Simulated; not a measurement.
All numbers below come from DFT PBE, scalar-relativistic, plane waves, PAW. Cutoff 420 eV, Γ-centred meshes of about 0.25 Å⁻¹ or finer for metals and 0.3 Å⁻¹ for insulators (2π included), Gaussian smearing. No spin polarisation.

A search for Ga4As3P relaxed 29 candidates briefly (structure types from databases with the species swapped, cells proposed by chemical analogy and random cells on Wyckoff sites, of up to 16 atoms) and refined the best few, then tested the leader with random kicks.

The zero of energy is the elements' standard structures at the same level; no fitted shifts are applied. The references include black phosphorus.

**Question.** Which structure came out lowest?

**Answer.** Space group I-42m (No. 121), tetragonal, a = 5.684 Å, c = 11.365 Å. Around Ga lie 1 P at 2.40 Å and 3 As at 2.48–2.49 Å; P has 4 Ga at 2.40 Å; around As on a site of symmetry -4 lie 4 Ga at 2.48 Å; As on a site of symmetry -42m is surrounded by 4 Ga at 2.49 Å. It came from a cell proposed by chemical analogy (I-42m). The next of the refined candidates, in P-4m2 (No. 115), is level with it within the noise. Its energy over the elements is −0.368 eV/atom, and it has a gap of 0.50 eV on the mesh. Its phonons weren't computed. With its atoms moved at random it came back.

```yaml
crystal:
  lattice:
    - [-2.84213, 2.84213, 5.68245]
    - [2.84213, -2.84213, 5.68245]
    - [2.84213, 2.84213, -5.68245]
  atoms:
    - { symbol: Ga, position: [0.12071, 0.12071, 0.48682] }
    - { symbol: Ga, position: [0.63389, 0.63389, 0.51318] }
    - { symbol: Ga, position: [0.36611, 0.87929, 0.00000] }
    - { symbol: Ga, position: [0.87929, 0.36611, 0.00000] }
    - { symbol: P, position: [0.00000, 0.00000, 0.00000] }
    - { symbol: As, position: [0.25000, 0.75000, 0.50000] }
    - { symbol: As, position: [0.75000, 0.25000, 0.50000] }
    - { symbol: As, position: [0.50000, 0.50000, 0.00000] }
```

It is the lowest that this search found, not a proven ground state; larger cells weren't tried, and a mixture of other phases may lie lower. Kohn–Sham gaps at this level usually fall short of measured ones. The reference forms of As and P are held partly by dispersion forces, which this level lacks. The runs of the search kept here took about 150 CPU minutes on Intel(R) Xeon(R) Platinum 8259CL CPU @ 2.50GHz (Skylake/Cascade Lake), a shared host. Some candidate types were left out of the draw beforehand, so a known form may be missing.
